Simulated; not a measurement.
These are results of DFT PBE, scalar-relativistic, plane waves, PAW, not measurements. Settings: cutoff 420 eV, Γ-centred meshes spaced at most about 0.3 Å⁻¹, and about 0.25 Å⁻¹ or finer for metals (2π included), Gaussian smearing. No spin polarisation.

Each guess is relaxed in cell and atoms at zero pressure, on a coarse mesh first where it starts far from rest and then on a converged one. The steps can't lower the symmetry of the start, but it can rise. Energies are static (0 K, no zero-point motion).

Two unrelaxed guesses for TePdSe2O:

A.

```
Te Pd Se O
1.0
     4.67343    0.00000    0.00000
     0.00000    4.67343    0.00000
     0.00000    0.00000    4.65348
Te Pd Se O
1 1 2 1
Direct
  0.00000 0.00000 0.00000
  0.50000 0.50000 0.50000
  0.00000 0.50000 0.50000
  0.50000 0.00000 0.50000
  0.50000 0.50000 0.00000
```

B.

```
Te Pd Se O
1.0
     4.90138    0.00000    0.00000
     0.00000    4.90138    0.00000
     0.00000    0.00000    4.75812
Te Pd Se O
1 1 2 1
Direct
  0.50000 0.50000 0.50000
  0.00000 0.00000 0.00000
  0.00000 0.50000 0.50000
  0.50000 0.00000 0.50000
  0.50000 0.50000 0.00000
```

Question: Do they relax into the same structure? If not, which is lower?

Answer: No. A ends lower, by 191 meV/atom. A: P4/mmm at 20.3 Å³/atom → P4/mmm at 20.0 Å³/atom; B: P4/mmm at 22.9 Å³/atom → P4/mmm at 22.6 Å³/atom. Counting O, Se or Te atoms around Pd (for each partner element, those within 1.25 times its shortest distance or 1.15 times the sum of covalent radii, where it is the nearest in units of that sum or under 1.3; the shortest distance is added where it is long for a bond), the end of A has Pd 6 and the end of B has Pd 8 from 3.3 Å. End of A. Conventional cell: a = 5.116 Å, c = 3.827 Å. Te is surrounded by 8 Se at 3.19 Å and 4 O at 3.62 Å; Pd has 2 O at 1.91 Å and 4 Se at 2.56 Å; around Se lie 2 Pd at 2.56 Å, 4 O at 3.19 Å and 4 Te at 3.19 Å; O is surrounded by 2 Pd at 1.91 Å, 8 Se at 3.19 Å and 4 Te at 3.62 Å. End of B. Conventional cell: a = 5.369 Å, c = 3.915 Å. Te has 2 O at 1.96 Å and 4 Se at 2.68 Å; around Pd lie 8 Se at 3.32 Å and 4 O at 3.80 Å; around Se lie 2 Te at 2.68 Å, 4 O at 3.32 Å and 4 Pd at 3.32 Å; O has 2 Te at 1.96 Å, 8 Se at 3.32 Å and 4 Pd at 3.80 Å.

Ends held by symmetry can be saddle points. Even the lowest of the cells shown lies +0.12 eV/atom against the elements. Spin–orbit coupling, which can matter for Te, is left out. Some candidate types were left out of the draw beforehand, so a known form may be missing.
